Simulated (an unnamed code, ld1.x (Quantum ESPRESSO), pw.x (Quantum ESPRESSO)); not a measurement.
**Equation-of-state test of one TM potential (osmium (Os))**

```
Element                 : osmium (Os)
Generator               : ld1.x (Quantum ESPRESSO) 7.5
Type                    : norm-conserving Troullier–Martins (Kleinman–Bylander form)
Functional              : PBEsol
Relativity              : scalar-relativistic
Frozen core             : [Xe] 4f14
Valence charge          : 8
Reference configuration : 5d6 6s1 6p1
Partial waves           : 6p (bound): rc 3.65 bohr; 5d (bound): rc 2.35 bohr; 5f channel at -0.15 Ry: rc 3.70 bohr; 6s (bound): rc 1.85 bohr
Local potential         : the s channel
Core correction         : a·sin(br)/r model core, default radius (core density twice the valence density)
```

Atomic tests: cutoffs needed: 35 Ry and 55 Ry (the cutoffs (Ry, on a coarse ladder) from which the occupation-weighted sum of valence levels, in a spherical-Bessel basis at the reference potential, stays within 10 and 1 mRy of its value at 400 Ry); ghost test: no extra level below or beside the all-electron valence levels (p, d, f, s tested) (spherical-Bessel basis up to 400 Ry, 20 bohr box); largest excitation error: -53 meV (all-electron minus pseudo) for 5d7 6s1 6p0, out of 7 test configurations.

Crystal test: bcc Os in pw.x 7.5, no spin, 15³ k-points, Fermi–Dirac smearing 0.01 Ry, cutoffs 70/280 Ry. The reference is all-electron LAPW (unnamed code) with the same functional, mesh and smearing; V0 and B0 come from Birch–Murnaghan fits to the pressures at five volumes. Errors are pseudo minus all-electron; Δ is the rms difference of the E(V) curves that follow from these fits, minima aligned, over ±6 % about the mean V0. Mesh and smearing are coarse, so the numbers serve the comparison and aren't converged zero-temperature values; the lattice is a test structure that the element need not adopt.

All-electron: a0 = 3.063 Å (V0 = 14.37 Å³/atom), B0 = 379.8 GPa.

How far does the potential miss the all-electron equation of state?

mean pressure error (GPa): -2.04; a0 (Å): 3.058; a0 error (%): -0.17; B0 error (%): -1.5; Δ (meV/atom): 6.4. The largest radius (3.70 bohr) exceeds half the bond length (2.51 bohr), so the spheres overlap, which is one possible source of error among others.

```tsv
V (Å³/atom)	P all-electron (GPa)	P pseudo (GPa)
13.631	22.64	19.76
13.989	10.78	8.41
14.348	0.50	-1.45
14.707	-8.41	-10.03
15.065	-16.11	-17.46
```

At the middle volume, how do free energy and pressure move when the wave cutoff is lowered (ecutrho kept at four times it)?

| cutoff (Ry) | shift of F (meV/atom) | shift of P (GPa) |
| --- | --- | --- |
| 32 | +124.6 | -8.69 |
| 42 | +24.0 | +0.22 |
| 56 | +11.6 | -0.24 |

The run at the middle volume (120 k-points, 8 iterations) took about 15 s on one core of a shared host (Neoverse-V2, 96 threads, 742 GiB, load 50).
